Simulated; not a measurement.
Level of theory: DFT PBE, scalar-relativistic, plane waves, PAW. The screen uses 420 eV, coarse Γ-centred meshes (up to 0.6 Å⁻¹ on the start cell), Gaussian smearing of 0.2 eV, tolerances of 0.08 eV/Å and 0.8 GPa and 16 steps at most, with the symmetry of each start kept. Magnetic atoms start with parallel moments. Energies are free energies per atom, good to about 0.1 eV/atom between metallic cells, end volumes are rough, and groups of ends are read at 0.1 Å.

Two trial cells of Zr4VSe, not yet relaxed:

A.

```xyz
6
Lattice="0.0000 3.6798 3.6798 3.6798 0.0000 3.6798 3.6798 3.6798 0.0000" Properties=species:S:1:pos:R:3 pbc="T T T"
Zr    4.5997    4.5997    2.7598
Zr    4.5997    2.7598    4.5997
Zr    2.7598    4.5997    4.5997
Zr    2.7598    2.7598    2.7598
V     5.5197    5.5197    5.5197
Se    0.0000    0.0000    0.0000
```

B.

```xyz
12
Lattice="6.3500 0.0000 0.0000 0.0000 6.3500 0.0000 0.0000 0.0000 5.1800" Properties=species:S:1:pos:R:3 pbc="T T T"
Zr    1.0033    4.1783    0.0000
Zr    2.1717    1.0033    0.0000
Zr    5.3467    4.1783    2.5900
Zr    1.0033    2.1717    2.5900
Zr    5.3467    2.1717    0.0000
Zr    4.1783    1.0033    2.5900
Zr    2.1717    5.3467    2.5900
Zr    4.1783    5.3467    0.0000
V     0.0000    0.0000    3.8850
V     0.0000    0.0000    1.2950
Se    3.1750    3.1750    3.8850
Se    3.1750    3.1750    1.2950
```

Question: Compare their energies before and after the relaxation.

Answer: As given, B is lower by 1.07 eV/atom. Relaxed, B is lower by 0.87 eV/atom, so the order holds. A goes from F-43m at 16.6 Å³/atom to F-43m at 21.9 Å³/atom and gains 0.44 eV/atom. B goes from P4/mcc at 17.4 Å³/atom to P4/mcc at 20.7 Å³/atom and gains 0.24 eV/atom. The closest pair in A goes from Zr–Zr at 2.60 Å to Zr–Zr at 2.79 Å. The closest pair in B goes from Se–Se and V–V at 2.59 Å to Zr–V at 2.79 Å. At the end: counting V or Zr atoms around Se (for each partner element, those within 1.25 times its shortest distance or 1.15 times the sum of covalent radii, where it is the nearest in units of that sum or under 1.3), A has Se 16 and B has Se 8.

No Hubbard U is applied to the 3d shell of V. Other magnetic orders may lie lower.

Of two of the runs behind this (PBE cell relaxation; inputs of 6 to 12 atoms), the shorter needed 31 s of wall time and the longer 2.1 min, on one thread of Intel Xeon 6975P-C (Granite Rapids). Launch command: `dft run input.yaml --threads 1 --pin off --max-ram 2560MiB --backend cpu --events-out ev --progress --plain --runs-dir out`. The hosts were shared, and the program was a development build.
